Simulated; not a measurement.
## SnPbO₂ under compression: one row to predict

The cell was found from a proposed guess, not taken from experiment.

These are results of DFT PBE, scalar-relativistic, plane waves, PAW, not measurements. Plane waves to 420 eV, a 6×6×6 mesh through Γ for the 8-atom cell and 0.02 eV Gaussian smearing; no spin polarisation.

```
Sn Pb O
1.0
     5.58940    0.00000    0.00000
     0.00000    5.58718    0.00000
     0.00000    0.00000    5.39800
Sn Pb O
2 2 4
Direct
  0.75000 0.00000 0.79594
  0.25000 0.00000 0.20406
  0.75000 0.50000 0.23253
  0.25000 0.50000 0.76747
  0.50000 0.24120 0.00000
  0.00000 0.24120 0.00000
  0.00000 0.75880 0.00000
  0.50000 0.75880 0.00000
```

The cell was set to several volumes, with shape and atoms relaxed at each where symmetry leaves them free. Pressure is positive in compression, and energies count from the lowest row.

```
row  V (Å³/atom)  P (GPa)  ΔE (meV/atom)  gap on mesh (eV)
  1       18.543     2.98           18.5              0.30
  2       19.175        ?              ?                 ?
  3       19.807     1.08            3.7              0.63
  4       20.440     0.49            0.8              0.81
  5       21.072     0.01            0.0              0.98
  6       21.704    -0.32            0.5              1.15
  7       22.336    -0.50            1.9              1.31
  8       23.179    -0.54            4.4              1.53
```

Question: Find B = −V·ΔP/ΔV from rows 4 and 6 and from rows 1 and 3, and from the two its slope B′ and its value B0 at zero pressure.

Answer: Rows 4 and 6 give −(20.440 + 21.704)/2 × (-0.32 − (0.49))/(21.704 − 20.440) = 13.5 GPa at a mean pressure of 0.08 GPa. Rows 1 and 3 give −(18.543 + 19.807)/2 × (1.08 − (2.98))/(19.807 − 18.543) = 28.8 GPa at a mean pressure of 2.03 GPa. So B′ = (28.8 − 13.5)/(2.03 − (0.08)) = 7.85 and B0 = 13.5 − 7.85 × (0.08) = 12.9 GPa. A third-order Birch–Murnaghan fit to all the energies gives B0 = 11.0 GPa and B′ = 12.7.

Question: Estimate the pressure and energy of row 2.

Answer: From row 5, V0 = 21.072 × (1 + (0.01)/12.9) = 21.088 Å³/atom. Murnaghan's form P = (B0/B′)·[(V0/V)^B′ − 1] gives (12.9/7.85) × [(21.088/19.175)^7.85 − 1] = 1.82 GPa; the computed pressure is 1.89 GPa, so the estimate is off by -0.07 GPa. The work of compression from row 3, with the mean of the two pressures, gives ΔE = 3.7 + (1.82 + 1.08)/2 × (19.807 − 19.175)/160.2 × 1000 = 9.4 meV/atom (1 eV/Å³ = 160.2 GPa); the computed value is 9.2 meV/atom.

Question: Fit the gap against pressure through the other rows and estimate it at the computed pressure of row 2.

Answer: Over the 7 rows the mean pressure is 0.4571 GPa and the mean gap is 0.959 eV. The sums of products of deviations are S_xx = 9.468 and S_xy = -2.936, so the slope is -2.936/9.468 = -0.3101 (r = -0.93, rms misfit 0.14 eV). At 1.89 GPa the line gives 0.959 + (-0.3101) × (1.89 − 0.4571) = 0.51 eV. The computed value is 0.46 eV, so the line is off by +0.05 eV, less than the largest miss among the fitted rows (0.26 eV). The rows follow a line poorly: the gap bends, or the lowest transition changes along the series.

No dispersion correction is applied, so the spacing and binding between layers, chains or molecules are poorly described. These runs have no spin–orbit coupling, which can matter for Pb. Kohn–Sham gaps at this level usually fall short of measured ones. The missing spin–orbit coupling can work the other way here. All volumes keep the k mesh of the relaxed cell. A later test with randomly moved atoms came back to the same energy, though modes that don't fit the test's cell weren't probed.

Wall time of the runs with 8 atoms in the input, where recorded: PBE cell relaxation (2 runs), 22 s to 5.2 min each; PBE fixed-volume relaxation (7 runs), 3.2 to 5.2 min each. They ran on one thread of Arm Neoverse V2. Launch command: `dft run input.yaml --threads 1 --pin off --max-ram 2560MiB --backend cpu --events-out ev --progress --plain --runs-dir out`. This isn't a like-for-like benchmark. The hosts were shared, and the program was a development build.
